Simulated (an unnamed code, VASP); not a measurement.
## Two plane-wave programs on Se

Contents of POSCAR:

```
Se
1.0
    3.7316988839      0.0000000000      0.0000000000
   -1.8658494419      3.2317460327      0.0000000000
    0.0000000000      0.0000000000      7.3696937097
Se
4
Direct
    0.0000000000      0.0000000000      0.0000000000
    0.0000000000      0.0000000000      0.5000000000
    0.3333333333      0.6666666667      0.7500000000
    0.6666666667      0.3333333333      0.2500000000
```

File INCAR.step1:

```
  PREC = Accurate
  ENCUT = 600
  ISMEAR = 0
  SIGMA = 0.1
  LREAL = F
  LASPH = T
  NELM = 100
  GGA = PE
  ALGO = Normal
  EDIFF = 1E-4
  LWAVE = T
  LCHARG = F
```

File INCAR.step2:

```
  PREC = Accurate
  ENCUT = 600
  EDIFF = 1E-6
  ISMEAR = 0
  SIGMA = 0.1
  LREAL = F
  LASPH = T
  NELM = 100
  ALGO = Normal
  ISIF = 3
  LWAVE = F
  LCHARG = F
  METAGGA = R2SCAN
  LMIXTAU = T
  IBRION = 2
  NSW = 90
  EDIFFG = -0.04
  ISTART = 1
```

KPOINTS

```
Automatic mesh
0
Gamma
  6 6 4
```

Input for the unnamed code:

```yaml
crystal:
  lattice:
    - [3.7316988839, 0.0, 0.0]
    - [-1.8658494419, 3.2317460327, 0.0]
    - [0.0, 0.0, 7.3696937097]
  atoms:
    - { symbol: Se, position: [0.0, 0.0, 0.0] }
    - { symbol: Se, position: [0.0, 0.0, 0.5] }
    - { symbol: Se, position: [0.3333333333, 0.6666666667, 0.75] }
    - { symbol: Se, position: [0.6666666667, 0.3333333333, 0.25] }
basis:
  ecutwfc: 500
kpoints:
  mp_grid: { grid: [6, 6, 4] }
hamiltonian:
  xc: r2scan
scf:
  occupations: { method: gaussian, width: 0.1 }
  lower_state_search: "off"
output:
  forces: true
  stress: true
  eigenvalues: true
relax:
  adjacent_minimum: "off"
  f_tol: 0.04
  max_steps: 70
  cell: { stress_tol: 0.4 }
```

Alike in both runs: task relaxation of cell and atoms; functional r2SCAN; k mesh 6 × 6 × 4; occupations gaussian, width 0.1 eV; no spin polarisation.

|  | VASP | unnamed code |
| --- | --- | --- |
| version | VASP 6.6.1 | unnamed code |
| potentials or method | VASP PAW PBE potentials, release 64 (Se) | scalar-relativistic, plane waves, PAW |
| plane-wave cutoff (eV) | 600 | 500 |
| valence electrons in the cell | 24 | 64 |

```csv
,VASP,unnamed code,unnamed code less VASP
"gap on the k mesh at the Fermi level, each at its own relaxed structure (eV)",none,none,-
relaxed volume (Å³/atom),22.12,22.22,+0.099
relaxed cell length with the largest relative difference (Å),7.357,7.370,+0.0124
```

A gap of «none» marks a metal or a gap that the smearing closes. The two sets of potentials don't hold the same shells in valence.

Caveats: the PAW data sets were made with another functional, which shifts forces and pressure a little (VASP).
